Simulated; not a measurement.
# Calculated gradients around a point defect for MgO with Cd replacing Mg

Defect: Cd replacing Mg, neutral cell, 54 atoms; a supercell of MgO (rock salt type, Fm-3m) built from a refined structure from the COD, with the ions relaxed around the defect (PBE).

Space group Fm-3m (No. 225); a = 12.6510 Å.

| site | Wyckoff | site symmetry | x | y | z |
| --- | --- | --- | --- | --- | --- |
| Cd | 4a | m-3m | 0.0000 | 0.0000 | 0.0000 |
| Mg2 | 48h | m.m2 | 0.1677 | 0.1677 | 0.0000 |
| Mg5 | 32f | .3m | 0.3335 | 0.1665 | 0.1665 |
| Mg15 | 24e | 4m.m | 0.5000 | 0.5000 | 0.3349 |
| O28 | 32f | .3m | 0.1665 | 0.1665 | 0.1665 |
| O30 | 24e | 4m.m | 0.5000 | 0.5000 | 0.1760 |
| O32 | 48i | m.m2 | 0.5000 | 0.3333 | 0.3333 |
| O41 | 4b | m-3m | 0.5000 | 0.5000 | 0.5000 |

One atom of each set is listed; the run and its k-mesh use a cell of 54 atoms with edges of 8.95, 8.95, 8.95 Å.

Computed with an electronic-structure code: DFT, r2SCAN, plane waves and PAW, scalar-relativistic, 500 eV cutoff, Γ-centred 3×3×3 k-points, Fermi–Dirac smearing 0.01 eV.

C_Q = eQV_zz/h, which is 24.18 MHz for Q = 1 b and V_zz = 10²¹ V/m²; η = (V_xx − V_yy)/V_zz.

Moments used: Q(17O) = -25.58 mb; Q(25Mg) = 199.4 mb. A dash for C_Q marks nuclei without such a moment.

(1) List the sites by distance from the defect with their parameters.

Answers

(1) The run is not spin-polarised.

| site | atoms alike | distance (Å) | to the next image (Å) | V_zz (10²¹ V/m²) | η | C_Q (MHz) |
| --- | --- | --- | --- | --- | --- | --- |
| Cd | 1 | 0.00 | 8.95 | 0.00 | – | – |
| O30 | 6 | 2.23 | 7.54 | 0.95 | 0.00 | -0.588 |
| Mg2 | 12 | 3.00 | 5.94 | 0.29 | 0.61 | 1.39 |
| O28 | 8 | 3.65 | 6.33 | 0.19 | 0.00 | -0.116 |
| Mg15 | 6 | 4.24 | 6.66 | -0.66 | 0.00 | -3.18 |
| O32 | 12 | 4.71 | 4.71 | -0.68 | 0.24 | 0.421 |
| Mg5 | 8 | 5.16 | 5.16 | 0.013 | 0.00 | 0.061 |
| O41 | 1 | 6.33 | 6.33 | 0.00 | – | 0 |

In the pure host every site is cubic and has no gradient, so all of these come from the defect and its images; values under about 0.05 can also be noise of the relaxation.

The impurity has 6 O at 2.23 Å.

The defect repeats with the cell of 54 atoms, so it feels its images. O32, Mg5 and O41 lie about as near to a second image as to the first, so V_zz and η there (zeros too) aren't those beside a lone defect. The relaxation keeps the site symmetry m-3m of the start, so the impurity can't leave its site; a start off the site could end lower. Without spin–orbit coupling (the program notes it for Cd) the gradients can shift by some per cent, and by up to a factor of two, as the program warns.

Hardware: 1 thread of AMD EPYC 7571 (x86_64; 32 cores open to the job, memory cap 3.0 GiB, no GPU), a shared host with a load of 0.3 a core. Wall time 5.9 min, CPU time 5 min, peak memory 2.7 GiB.
